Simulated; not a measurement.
# GeF4: the cost of one run

Computed with an electronic-structure code (DFT PBE+D3(BJ), scalar-relativistic, plane waves, PAW, unless a step's input says otherwise).

## 1. The starting structure

The structure is cubic, space group I-43m (No. 217). Conventional cell: a = 5.579 Å, b = 5.579 Å, c = 5.579 Å, α = 90.00°, β = 90.00°, γ = 90.00°. Ge (site symmetry -43m) is surrounded by 4 F at 1.71 Å. F (site symmetry 3m) has 1 Ge at 1.71 Å as nearest neighbours.

Structure file:

```
CELL_PARAMETERS angstrom
-2.78950 2.78950 2.78950
2.78950 -2.78950 2.78950
2.78950 2.78950 -2.78950
ATOMIC_POSITIONS crystal
Ge 0.00000 0.00000 0.00000
F 0.35452 0.35452 0.35452
F 0.64548 0.00000 0.00000
F 0.00000 0.00000 0.64548
F 0.00000 0.64548 0.00000
```

This cell was relaxed beforehand with the same method: volume 17.36 Å³/atom, gap on the mesh 5.48 eV.

## 2. The cell under PBEsol

Input file input.yaml:

```yaml
crystal:
  lattice:
    - [-2.7894993653, 2.7894993653, 2.7894993653]
    - [2.7894993653, -2.7894993653, 2.7894993653]
    - [2.7894993653, 2.7894993653, -2.7894993653]
  atoms:
    - { symbol: Ge, position: [0.0, 0.0, 0.0] }
    - { symbol: F, position: [0.3545248618, 0.3545248618, 0.3545248618] }
    - { symbol: F, position: [0.6454751382, 0.0, 0.0] }
    - { symbol: F, position: [0.0, 0.0, 0.6454751382] }
    - { symbol: F, position: [0.0, 0.6454751382, 0.0] }
basis:
  ecutwfc: 420
kpoints:
  mp_grid: { grid: [6, 6, 6] }
hamiltonian:
  xc: pbesol
scf:
  occupations: { method: gaussian, width: 0.02 }
output:
  forces: true
  stress: true
  eigenvalues: true
relax:
  adjacent_minimum: "off"
  f_tol: 0.005
  max_steps: 50
  cell: { stress_tol: 0.05 }
```

**Question.** How long does this run take on 1 thread of an Arm CPU, shared host, and how much memory does it need?

About 32 s, with a peak of 0.33 GiB.
